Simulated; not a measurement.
Equation of state of gallium, omega (AlB2-type)

Theory: DFT, RPBE, plane waves (420 eV) with PAW, scalar-relativistic. The PAW files were generated under PBE, with cores re-solved for the functional.

The cell is scaled uniformly from the relaxed one, with fractional coordinates and shape fixed. Energies are extrapolated to zero smearing, pressures are those at the given smearing. Magnetic state: spin not included.

| V (Å³/atom) | E − E₀ (meV/atom) | P (GPa) |
| --- | --- | --- |
| 17.649 | 49.8 | 7.42 |
| 18.451 | 20.8 | 4.39 |
| 19.253 | 5.1 | 2.02 |
| 20.055 | 0.0 | 0.15 |
| 20.857 | 3.2 | -1.31 |
| 21.660 | 12.9 | -2.46 |
| 22.462 | 27.7 | -3.36 |

**Question.** Fit a third-order Birch-Murnaghan equation.

**Answer.** V₀ = 20.12 Å³/atom, B₀ = 40 GPa, B₀′ = 5.0.

Cost: 7 timed runs behind this (RPBE equation of state; inputs of 3 atoms) took 2.1 to 3.1 s of wall time each (median 2.5 s), on 2 threads of Intel Xeon Platinum 8375C (Ice Lake). The hosts were shared, and the program was a development build.
